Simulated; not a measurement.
# A strain series on LaSb (zincblende): uniaxial along [111], other directions held

Zincblende LaSb, relaxed with r2SCAN, then strained (uniaxial along [111], other directions held; changes of length per length, axes as in the cell below) with the atoms relaxed again within the symmetry that is left. It is cubic, F-43m (No. 216); a = 7.274 Å in the conventional setting, 48.11 Å³ an atom. La is surrounded by 4 Sb at 3.15 Å; Sb is surrounded by 4 La at 3.15 Å. These are computed values for a spin-unpolarised cell that may be hypothetical; none is a measurement.

```xyz
2
Lattice="0.0000 3.6370 3.6370 3.6370 0.0000 3.6370 3.6370 3.6370 0.0000" Properties=species:S:1:pos:R:3 pbc="T T T"
La    0.0000    0.0000    0.0000
Sb    1.8185    1.8185    1.8185
```

Gaps are the least over each mesh (PBE 6×6×6, r2SCAN 6×6×6, HSE06 4×4×4 when unstrained) and the special points, which keep their unstrained names; stress is the change from the unstrained cell, compression positive.

```tsv
strain (%)	gap, PBE (eV)	gap, r2SCAN (eV)	gap, HSE06 (eV)	edges, HSE06	stress along the strain, r2SCAN (GPa)	energy rise, r2SCAN (meV/atom)
-4.77	1.244	1.474	1.758	X → (0.240, -1/2, -0.240)	+1.75	13.6
-1.0	1.300	1.528	1.825	W	+0.40	0.7
0.0	1.310	1.539	1.837	W	0.00	0.0
+2.05	1.329	1.556	1.851	X → (1/4, -1/2, -0.255)	-0.85	2.4
+4.02	1.331	1.555	1.847	X → W	-1.71	9.8
+4.04	1.330	1.554	1.846	X → (0.255, -1/2, -0.255)	-1.71	9.9
```

Between zero and the nearest strains the slope of the HSE06 gap against strain is +0.012 eV per percent for negative and +0.007 for positive strain.

No spin-orbit coupling is included; it can move band edges with weight on the heavy atoms by tenths of an eV.

Where an edge lies off the special points, it is a point of the mesh or the k point where a search put PBE's edge or least direct gap, reused for the other functionals, whose own edges may lie a little apart.

Coordinates of k points refer to the reciprocal vectors of the primitive cell of the runs.

The meshes of the hybrids are coarse, so their gaps aren't converged to the digits shown.

Wall time of the runs with 2 atoms in the input: PBE single point (6 runs), 1.8 to 9.1 s each; r2SCAN single point (6 runs), 3.4 to 18 s each; HSE06 single point (6 runs), 31 s to 3.6 min each. They ran on 4 threads of various AMD EPYC, Arm Neoverse and Intel Xeon processors (where recorded). Launch command of the longest: `dft run input.yaml --threads 4 --pin off --max-ram 3686MiB --backend cpu --events-out ev --progress --plain --runs-dir out`. This isn't a like-for-like benchmark. Some hosts were shared with other jobs. The program was a development build.
